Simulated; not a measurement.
## Si started on a N site in zincblende AlN, 64 atoms, charge +1

All numbers come from an electronic-structure code (PAW, plane waves, no spin–orbit coupling) at the single k point (¼, ¼, ¼) without its symmetry partners. The atoms were relaxed with PBEsol in a fixed cell; other functionals are single points on those atoms unless said otherwise. The valence top and gap of the host come from its small cell on a dense mesh, with the band extrema sought between the mesh points, lined up by the mean potential, PBEsol gap 3.19 eV, HSE06 gap 4.55 eV. The charge correction uses an assumed dielectric constant of 8.5.

Cell: a = 8.755 Å, b = 8.755 Å, c = 8.755 Å, α = 90.00°, β = 90.00°, γ = 90.00°.

Nearest atoms after relaxation, from the placed atom (for vacancies from the middle of the vacant sites): Al at 2.22 Å, Al at 2.22 Å, Al at 2.31 Å, Al at 2.38 Å, N at 2.93 Å, N at 3.04 Å, N at 3.05 Å, N at 3.12 Å.

Chemical potentials μ are those of reference phases of the elements at zero temperature by the same functional (the usual solids, diamond for C, grey Sn, and the molecules H2, N2, O2, F2, Cl2, Br2 and S8).

```
functional  E(defect) − E(host) − Σ nμ + q·E_VBM (eV)  monopole (eV)  alignment (eV)  formation energy at E_F = VBM (eV)  moment (μB)              wall time, shared host
    PBEsol                                       6.90           0.27           -0.09                                7.08  0 (no spin)  6.9 s on NVIDIA GB200 (relaxation)
     HSE06                                       6.59           0.27           -0.07                                6.79  0 (no spin)               7.8 s on NVIDIA GB200
```

Problem. How does the monopole term follow by hand for this cubic cell?

Solution. q²·α·e²/(4πε₀)/(2εL) with the Madelung constant α = 2.837 and e²/4πε₀ = 14.40 eV·Å: 1 × 2.837 × 14.40 / (2 × 8.5 × 8.755) = 0.27 eV.

HSE06 one-electron levels near the gap (the ten most localised at most), from the host's valence top, not corrected for the charge's images:

| level (eV) | spin | filling | atoms sharing it | element of the atom with most weight |
| --- | --- | --- | --- | --- |
| -0.14 | both | 2.00 | 27.0 | spread |
| -0.12 | both | 2.00 | 24.9 | spread |
| -0.07 | both | 2.00 | 33.0 | spread |
| 0.03 | both | 2.00 | 34.1 | spread |
| 0.04 | both | 2.00 | 34.4 | spread |
| 1.71 | both | 2.00 | 5.7 | Si |
| 1.89 | both | 2.00 | 5.9 | Si |
| 3.00 | both | 0.00 | 5.2 | Si |

The runs had no spin polarisation though PBEsol leaves holes or close levels at the Fermi level; a state of higher spin may be lower.

All elements are taken at their own reference at once; growth conditions shift these energies, within the limits that competing phases set.

One k point and a cell of this size can leave errors of several tenths of an eV in such numbers.
